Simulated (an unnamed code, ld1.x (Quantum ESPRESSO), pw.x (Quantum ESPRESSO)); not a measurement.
## cadmium: does the TM potential hold in the solid?

ld1.x (Quantum ESPRESSO) 7.5 input, shortened:

```
&input
   title='Cd', zed=48., rel=1, dft='PBE', iswitch=3,
   config='[Kr] 4d10 5s2 5p0'
 /
 &inputp
   pseudotype=2, tm=.true., lloc=-2, rcloc=1.45,
   nlcc=.false.
 /
3
5S  1  0   2.00   0.00  1.65  1.65  0.0
5P  2  1   0.00   0.00  3.10  3.10  0.0
4D  3  2  10.00   0.00  1.50  1.50  0.0
 &test
   configts(1)='4d10 5s2 5p0'
 /
```

Atomic tests: cutoffs needed: 80 Ry and 120 Ry (the cutoffs (Ry, on a coarse ladder) from which the occupation-weighted sum of valence levels, in a spherical-Bessel basis at the reference potential, stays within 10 and 1 mRy of its value at 400 Ry); ghost test: ghost state, extra bound levels that the all-electron valence spectrum of the same l lacks: s at -12.6 eV; a true bound ghost makes a file unfit for plane-wave use (spherical-Bessel basis up to 400 Ry, 20 bohr box); largest excitation error: -215 meV (all-electron minus pseudo) for 4d9 5s2 5p1, out of 7 test configurations.

Crystal test: sc Cd in pw.x 7.5, no spin, 11³ k-points, Fermi–Dirac smearing 0.01 Ry, cutoffs 145/580 Ry. The reference is all-electron LAPW (unnamed code) with the same functional, mesh and smearing; V0 and B0 come from Birch–Murnaghan fits to the pressures at five volumes. Errors are pseudo minus all-electron; Δ is the rms difference of the E(V) curves that follow from these fits, minima aligned, over ±6 % about the mean V0. Mesh and smearing are coarse, so the numbers serve the comparison and aren't converged zero-temperature values; the lattice is a test structure that the element need not adopt.

| V (Å³/atom) | P all-electron (GPa) | P pseudo (GPa) |
| --- | --- | --- |
| 25.526 | 1.81 | -7.82 |
| 26.198 | 0.83 | -7.85 |
| 26.870 | -0.00 | -7.83 |
| 27.542 | -0.70 | -7.77 |
| 28.213 | -1.28 | -7.67 |

All-electron: a0 = 2.995 Å (V0 = 26.87 Å³/atom), B0 = 30.3 GPa.

Pseudopotential: mean pressure error (GPa): -7.92. The pressure does not cross zero within the volumes sampled, so no fit is given. The largest radius (3.10 bohr) exceeds half the bond length (2.83 bohr), so the spheres overlap, which is one possible source of error among others. This is a poor potential for the solid. The pseudo pressure rises with volume over part of the range, a mechanical instability. Note: ghost state, extra bound levels that the all-electron valence spectrum of the same l lacks: s at -12.6 eV. A true bound ghost makes a file unfit for plane-wave use.

Question: At the middle volume, how do free energy and pressure move when the wave cutoff is lowered (ecutrho kept at four times it)?

Answer:

```csv
cutoff (Ry),shift of F (meV/atom),shift of P (GPa)
65,+436.9,-18.05
87,+21.3,-0.32
116,+9.8,-0.25
```

The run at the middle volume (56 k-points, 14 iterations) took about 64 s on one core of a shared host (Neoverse-V1, 32 threads, 247 GiB, load 24).
